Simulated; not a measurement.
Computed with DFT PBE, scalar-relativistic, plane waves, PAW. All cells share a 420 eV cutoff and Γ-centred k meshes spaced at most about 0.3 Å⁻¹ (about 0.25 or finer for metals, 2π included). No spin polarisation in the final relaxations.

Each of these unrelaxed guesses is relaxed in cell and atoms within its symmetry. A guess keeps its type if space group and coordination stay and the shape of the cell changes little (axis ratios within about 15 %, angles within 6°); the volume may change.

1. MnC2 (collinear spin from parallel moments)

```cif
data_structure
_symmetry_space_group_name_H-M 'Cmcm'
_symmetry_Int_Tables_number 63
_cell_length_a 2.5650
_cell_length_b 4.4428
_cell_length_c 18.0386
_cell_angle_alpha 90.000
_cell_angle_beta 90.000
_cell_angle_gamma 90.000
_cell_volume 205.56
loop_
_atom_site_label
_atom_site_type_symbol
_atom_site_symmetry_multiplicity
_atom_site_Wyckoff_symbol
_atom_site_fract_x
_atom_site_fract_y
_atom_site_fract_z
_atom_site_occupancy
Mn1 Mn 4 c 0.00000 0.08218 0.25000 1
C1 C 8 f 0.00000 0.25118 0.68405 1
```

2. Yb2Zr

```cif
data_structure
_symmetry_space_group_name_H-M 'P4/nmm:1'
_symmetry_Int_Tables_number 129
_cell_length_a 3.8880
_cell_length_b 3.8880
_cell_length_c 7.7853
_cell_angle_alpha 90.000
_cell_angle_beta 90.000
_cell_angle_gamma 90.000
_cell_volume 117.69
loop_
_atom_site_label
_atom_site_type_symbol
_atom_site_symmetry_multiplicity
_atom_site_Wyckoff_symbol
_atom_site_fract_x
_atom_site_fract_y
_atom_site_fract_z
_atom_site_occupancy
Yb1 Yb 2 c 0.00000 0.50000 0.37199 1
Yb2 Yb 2 a 0.00000 0.00000 0.00000 1
Zr1 Zr 2 c 0.00000 0.50000 0.72887 1
```

3. CaAlBr4

```cif
data_structure
_symmetry_space_group_name_H-M 'F-43m'
_symmetry_Int_Tables_number 216
_cell_length_a 8.9438
_cell_length_b 8.9438
_cell_length_c 8.9438
_cell_angle_alpha 90.000
_cell_angle_beta 90.000
_cell_angle_gamma 90.000
_cell_volume 715.42
loop_
_atom_site_label
_atom_site_type_symbol
_atom_site_symmetry_multiplicity
_atom_site_Wyckoff_symbol
_atom_site_fract_x
_atom_site_fract_y
_atom_site_fract_z
_atom_site_occupancy
Ca1 Ca 4 b 0.50000 0.00000 0.00000 1
Al1 Al 4 d 0.25000 0.25000 0.75000 1
Br1 Br 16 e 0.12486 0.37514 0.37514 1
```

4. TaAgS2

```cif
data_structure
_symmetry_space_group_name_H-M 'Amm2'
_symmetry_Int_Tables_number 38
_cell_length_a 4.0171
_cell_length_b 5.0511
_cell_length_c 6.7328
_cell_angle_alpha 90.000
_cell_angle_beta 90.000
_cell_angle_gamma 90.000
_cell_volume 136.61
loop_
_atom_site_label
_atom_site_type_symbol
_atom_site_symmetry_multiplicity
_atom_site_Wyckoff_symbol
_atom_site_fract_x
_atom_site_fract_y
_atom_site_fract_z
_atom_site_occupancy
Ta1 Ta 2 a 0.00000 0.50000 0.50157 1
Ag1 Ag 2 b 0.50000 0.50000 0.11138 1
S1 S 4 e 0.50000 0.65318 0.80152 1
```

5. AsHF

```cif
data_structure
_symmetry_space_group_name_H-M 'P4/nmm:1'
_symmetry_Int_Tables_number 129
_cell_length_a 3.7976
_cell_length_b 3.7976
_cell_length_c 5.3975
_cell_angle_alpha 90.000
_cell_angle_beta 90.000
_cell_angle_gamma 90.000
_cell_volume 77.84
loop_
_atom_site_label
_atom_site_type_symbol
_atom_site_symmetry_multiplicity
_atom_site_Wyckoff_symbol
_atom_site_fract_x
_atom_site_fract_y
_atom_site_fract_z
_atom_site_occupancy
H1 H 2 c 0.50000 0.00000 0.71148 1
As1 As 2 b 0.00000 0.00000 0.50000 1
F1 F 2 a 0.50000 0.50000 0.00000 1
```

Q: Which guesses survive the relaxation?

A: Guesses 2 and 3 keep their type.

```tsv
guess	kept	start group	end group	V start (Å³/atom)	V end	b/a and c/a, end over start	nearest neighbours start	nearest neighbours end
1	no	Cmcm	Cmcm	17.1	15.3	1.00, 0.55	C 3, Mn 6	C 1, Mn 6
2	yes	P4/nmm	P4/nmm	19.6	29.5	1.00, 0.94	Yb 5/8, Zr 9	Yb 5/8, Zr 9
3	yes	F-43m	F-43m	29.8	31.7	1.00, 1.00	Al 16, Br 6, Ca 16	Al 16, Br 6, Ca 16
4	no	Amm2	Amm2	17.1	27.7	1.81, 1.85	Ag 4, S 1, Ta 14	Ag 4, S 3, Ta 4
5	no	P4/nmm	P4/mmm	13.0	12.6	-	As 4, F 10, H 8	As 6, F 2, H 4
```

Neighbours count within 15 % of an atom's shortest distance; end groups are read at 0.02 Å (0.05 Å in metals).

Weakly bound directions are ill-defined at this level, which has no dispersion term (MnC2 Cmcm). These runs have no spin–orbit coupling, which can matter for Ta. In CaAlBr4 F-43m, AsHF P4/mmm an odd number of electrons in the primitive cell allows no gap without spin; a larger cell or a magnetic state could open one. A magnetic state wasn't ruled out in cells without spin, among them CaAlBr4 F-43m, AsHF P4/mmm. The 4f shell of Yb is treated without a Hubbard U. Trial moments died out on the coarse mesh in MnC2 Cmcm and Yb2Zr P4/nmm; another magnetic start might hold. Cells relaxed within their symmetry can be saddle points.

In counts of neighbours, a slash parts the counts of unlike sites.

Wall-clock times, where recorded: PBE single point (3 runs, 6 atoms), 6.9 to 99 s each; PBE cell relaxation (5 runs, 3 to 6 atoms), 27 s to 6.9 min each. They ran on one thread of various Arm Neoverse and Intel Xeon processors. Launch command of the longest: `dft run input.yaml --threads 1 --pin off --max-ram 2560MiB --backend cpu --events-out ev --progress --plain --runs-dir out`. This isn't a like-for-like benchmark. The hosts were shared, so the times are rough. The program was a development build.
